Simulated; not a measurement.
The calculation used DFT PBE, scalar-relativistic, plane waves, PAW. All cells share a 420 eV cutoff and Γ-centred k meshes spaced about 0.3 Å⁻¹ or finer (0.25 for metals, 2π included). No spin polarisation.

Relaxed forms of Cs3InO2:

Cell 1.

Space group Pm (No. 6). a = 7.321 Å, b = 6.960 Å, c = 8.313 Å, α = 90.00°, β = 90.22°, γ = 90.00°
```tsv
atom	site	symmetry	x	y	z
Cs	1b	m	0.1203	0.5000	0.3821
Cs	1a	m	0.2660	0.0000	0.1432
Cs	1b	m	0.5689	0.5000	0.1455
Cs	1a	m	0.7119	0.0000	0.3868
Cs	1b	m	0.5579	0.5000	0.6248
Cs	1a	m	0.2719	0.0000	0.6220
In	1b	m	0.0272	0.5000	0.9121
In	1a	m	0.8045	0.0000	0.9155
O	2c	1	0.9185	0.7498	0.0357
O	2c	1	0.4169	0.2500	0.3985
```

Cell 2.

Space group Imm2 (No. 44). a = 6.534 Å, b = 9.490 Å, c = 7.180 Å, α = 90.00°, β = 90.00°, γ = 90.00°
```json
{"atom": "Cs", "site": "2b", "symmetry": "mm2", "x": "0.5000", "y": "0.0000", "z": "0.8725"}
{"atom": "Cs", "site": "4d", "symmetry": "m..", "x": "0.5000", "y": "0.2472", "z": "0.3469"}
{"atom": "In", "site": "2a", "symmetry": "mm2", "x": "0.0000", "y": "0.0000", "z": "0.3684"}
{"atom": "O", "site": "2a", "symmetry": "mm2", "x": "0.0000", "y": "0.0000", "z": "0.0861"}
{"atom": "O", "site": "2b", "symmetry": "mm2", "x": "0.5000", "y": "0.0000", "z": "0.5159"}
```

Cell 3.

Space group C2/m (No. 12). a = 14.064 Å, b = 4.528 Å, c = 6.879 Å, α = 90.00°, β = 108.59°, γ = 90.00°
| atom | site | symmetry | x | y | z |
| --- | --- | --- | --- | --- | --- |
| Cs | 2a | 2/m | 0.0000 | 0.0000 | 0.0000 |
| Cs | 4i | m | 0.2351 | 0.0000 | 0.7608 |
| In | 2d | 2/m | 0.0000 | 0.5000 | 0.5000 |
| O | 4i | m | 0.1136 | 0.5000 | 0.8049 |

Cell 4.

Space group Amm2 (No. 38). a = 3.748 Å, b = 10.658 Å, c = 11.061 Å, α = 90.00°, β = 90.00°, γ = 90.00°
| atom | site | symmetry | x | y | z |
| --- | --- | --- | --- | --- | --- |
| Cs | 2b | mm2 | 0.5000 | 0.5000 | 0.3079 |
| Cs | 4d | m.. | 0.0000 | 0.3329 | 0.9772 |
| In | 2b | mm2 | 0.5000 | 0.5000 | 0.6433 |
| O | 2a | mm2 | 0.0000 | 0.5000 | 0.5292 |
| O | 2b | mm2 | 0.5000 | 0.5000 | 0.0651 |

Problem. Order them by Kohn–Sham gap, widest first, and say which is lowest in energy.

Solution. Gaps on the mesh: 0.98 eV for cell 4, 0.77 eV for cell 1, 0.57 eV for cell 2, none for cell 3. Lowest in energy is cell 1; cell 4 lies 73 meV/atom higher, cell 3 lies 131 meV/atom higher and cell 2 lies 162 meV/atom higher. The widest gap doesn't belong to the lowest form. Counting O atoms around Cs and In (those within 1.25 times the shortest such distance or 1.15 times the sum of covalent radii; a plus sign parts nearer from farther groups; a slash parts the counts of unlike sites): cell 1 (Pm, 35.3 Å³/atom) has Cs 2/2+2/4, In 2; cell 2 (Imm2, 37.1 Å³/atom) has Cs 1/1+1, In 1; cell 3 (C2/m, 34.6 Å³/atom) has Cs 3/4, In 2; cell 4 (Amm2, 36.8 Å³/atom) has Cs 2/1+2, In 2.

Gaps are read on each cell's k mesh and can be smaller between its points; Kohn–Sham gaps at this level usually fall short of measured ones, and a small gap can close altogether. Trial moments fell under 0.15 μB along the way in C2/m; another start might hold them. Cell 4 has imaginary phonons (to 26i cm⁻¹), so it is a saddle point at this level. With atoms moved at random, cell 1 came back. Cell 2 and cell 3 had no clear such test and can be saddle points. Some structure types and database cells were kept out of the candidates from the start, so a known form may be missing.

Wall time of the runs, where recorded: PBE single point (2 runs, 6 atoms), 70 to 86 s each on one thread; PBE cell relaxation (4 runs, 6 to 12 atoms), 68 s to 13 min each on 1 to 4 threads; PBE phonon run, 11 min on 3 threads. They ran on AMD EPYC 7R43 (Zen 3). Launch command of the longest: `dft run input.yaml --threads 1 --pin off --max-ram 2560MiB --backend cpu --events-out ev --progress --plain --runs-dir out`. Each time covers all that its run computed. The hosts were shared with other jobs. The program was a development build.
